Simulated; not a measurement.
# A sheet of SiO2 under strain

A free-standing layer, 3 atoms in a cell of 2.615 × 2.615 Å at 120° (1H type), 2.17 Å between its outer nuclei, built from a prototype, its stability not tested in these runs. The program: PBE+D3(BJ), PAW, 420 eV, 12×12×1 mesh. It is strained by x per cent equally along both axes, atoms relaxed; y is the tensile stress along x per length. The small cell can't ripple, as a free sheet would under compression.

| x (%) | y (N/m) |
| --- | --- |
| -4.0 | -15.86 |
| -2.0 | -7.20 |
| 0.0 | 0.00 |
| 2.0 | 5.94 |
| 4.0 | 10.80 |
| 7.0 | ? |

Problem. Fit y = c1 x + c2 x² to the other rows, give the stiffness, and predict the missing row.

Solution. Least squares on the rows shown. y = 3.3230 x − 0.15809 x². The stiffness C11 + C12 is 100 c1 = 332 N/m, and the parabola would peak at x = 11 %, far outside the rows, so that is no strength. At x = 7.0 the fit asked for gives 15.51 N/m. The run gave 16.38 N/m, so the fit is 0.87 N/m too low, 2.7 % of the span of the series, against an rms of 0.06 N/m on the fitted rows. The row lies outside the fitted range. With a term in x³ added, a fit to the same known rows predicts 16.50 N/m, so most of the miss is curvature that the known rows already hold.

Wall times with 3 atoms in the input, where recorded: PBE+D3(BJ) relaxation (5 runs), 11 to 16 s each on one thread of AMD EPYC 7R43 (Zen 3); PBE+D3(BJ) cell relaxation, 29 s on one thread of Arm Neoverse N1. The times give a sense of scale, and aren't a controlled comparison. The hosts were shared, so the times are rough. The program was a development build.
